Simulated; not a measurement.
The cell of ZrTiSe₃ is invented: random cell by space group and Wyckoff sites (P6/mmm, No. 191). Its size is a rough estimate.

```xyz
5
Lattice="5.0381 0.0000 0.0000 -2.5190 4.3631 0.0000 0.0000 0.0000 5.0639" Properties=species:S:1:pos:R:3 pbc="T T T"
Zr    0.0000    0.0000    2.5320
Ti    0.0000    0.0000    0.0000
Se    2.5190    0.0000    2.5320
Se   -1.2595    2.1816    2.5320
Se    1.2595    2.1816    2.5320
```

Computed with DFT PBE, scalar-relativistic, plane waves, PAW. Cutoff 420 eV, Gaussian smearing, Γ-centred meshes. Cell and atoms relax first on a coarse mesh and then on a finer one. In between, the cell is made exact in the group found at 0.06 Å. In metals the finer mesh still leaves noise of several meV/atom or more. The steps can't lower the symmetry of their start. Collinear spin, starting moments Ti 1.0 μB.

A guess keeps its type if space group and coordination stay and the shape of the cell changes little (axis ratios within about 15 %, angles within 6°); the volume may change.

Q: Does this structure survive the relaxation?

A: It keeps its type. The symmetry stays P6/mmm (No. 191). The volume per atom grows by 35.4 %, from 22.3 to 30.1 Å³. The shortest distance goes from 2.52 Å (Zr–Se and Se–Se) to 2.70 Å (Zr–Ti). The ratio c/a of the conventional cell changes by a factor of 0.95. Counting neighbours within 15 % of an atom's shortest distance, the start has Se 6, Ti 2, Zr 8 and the end Se 6, Ti 2, Zr 8.

The last run used collinear spin, a 12×12×8 mesh (in the run's order of axes) for its 5-atom cell and Gaussian smearing of 0.10 eV. The magnetic state reached may not be the lowest. Symmetry constrained the relaxation, so the result can be a saddle point. Another cell of ZrTiSe3 relaxed alike, in Pm-3m, lies 0.78 eV/atom lower, so this cell isn't the stable form at this level.

Wall time of the runs with 5 atoms in the input, where recorded: PBE single point, 50 s; PBE cell relaxation (3 runs), 3.7 to 27 min each. They ran on one thread of Intel Xeon at 2.5 GHz (Skylake/Cascade Lake). Launch command: `dft run input.yaml --threads 1 --pin off --max-ram 2560MiB --backend cpu --events-out ev --progress --plain --runs-dir out`. The times give a sense of scale, and aren't a controlled comparison. The hosts were shared, so the times are rough. The program was a development build.
